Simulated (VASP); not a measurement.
Write the native input for VASP 6.6.1 that does the following.

| Property | Result |
| --- | --- |
| Task | single point |
| Functional | HSE(alpha, omega) |
| Potentials or basis | VASP PAW PBE potentials, release 64 (Zr_sv, S) |
| Cutoff | 520 eV |
| k mesh | 4 × 4 × 4 |
| Occupations | fermi-dirac, width 0.05 eV |
| Spin | no spin polarisation |
| Screening parameter | 0.1 |
| Grid for exact exchange (PRECFOCK) | Fast |
| Further INCAR settings | ALGO = Normal; EDIFF = 1e-07 |

ZrS2:

```
Zr S
1.0
     4.27540    0.00000    0.00000
    -2.13770    3.70261    0.00000
     0.00000    0.00000    3.60900
Zr S
1 2
Direct
  0.66667 0.33333 0.50000
  0.00000 0.00000 0.50000
  0.33333 0.66667 0.00000
```

The cell was built by a generator and needn't be a form met in nature.

The input as run:

POSCAR

```
ZrS2
1.0
    4.2754000000      0.0000000000      0.0000000000
   -2.1377000000      3.7026100000      0.0000000000
    0.0000000000      0.0000000000      3.6090000000
Zr S
1 2
Direct
    0.6666700000      0.3333300000      0.5000000000
    0.0000000000      0.0000000000      0.5000000000
    0.3333300000      0.6666700000      0.0000000000
```

INCAR.step1

```
SYSTEM = ZrS2
PREC = Accurate
ENCUT = 520
EDIFF = 1E-5
ISMEAR = -1
SIGMA = 0.05
LREAL = .False.
LASPH = .True.
NELM = 80
ALGO = Normal
ISIF = 2
LWAVE = .True.
GGA = PE
```

INCAR.step2

```
SYSTEM = ZrS2
PREC = Accurate
ENCUT = 520
EDIFF = 1E-7
ISMEAR = -1
SIGMA = 0.05
LREAL = .False.
LASPH = .True.
NELM = 80
ALGO = Normal
ISIF = 2
LWAVE = .False.
LCHARG = .False.
GGA = PE
LHFCALC = .True.
HFSCREEN = 0.1
AEXX = 0.25
PRECFOCK = Fast
ISTART = 1
```

KPOINTS

```
Automatic mesh
0
Gamma
  4 4 4
  0 0 0
```

Potentials or basis: VASP PAW PBE potentials, release 64 (Zr_sv, S).

The run is started by

```console
$ cat potpaw_PBE.64/Zr_sv/POTCAR potpaw_PBE.64/S/POTCAR > POTCAR
$ cp INCAR.step1 INCAR
$ mpirun -np 1 vasp_std > vasp.out
$ cp INCAR.step2 INCAR
$ mpirun -np 1 vasp_std > vasp.out
```

It gave:

* Pressure: -2.6 GPa
* Band gap on the k mesh: 0.82 eV, direct

Caveat: the k mesh is coarse (spacing up to 0.44 Å⁻¹), so the values aren't converged, least of all with exact exchange; the PAW data sets were made with another functional, which shifts forces and pressure a little.

Wall time 8.7 min on 1 thread of AMD EPYC 9R45 (Zen 5) (shared host), peak memory 0.25 GiB.
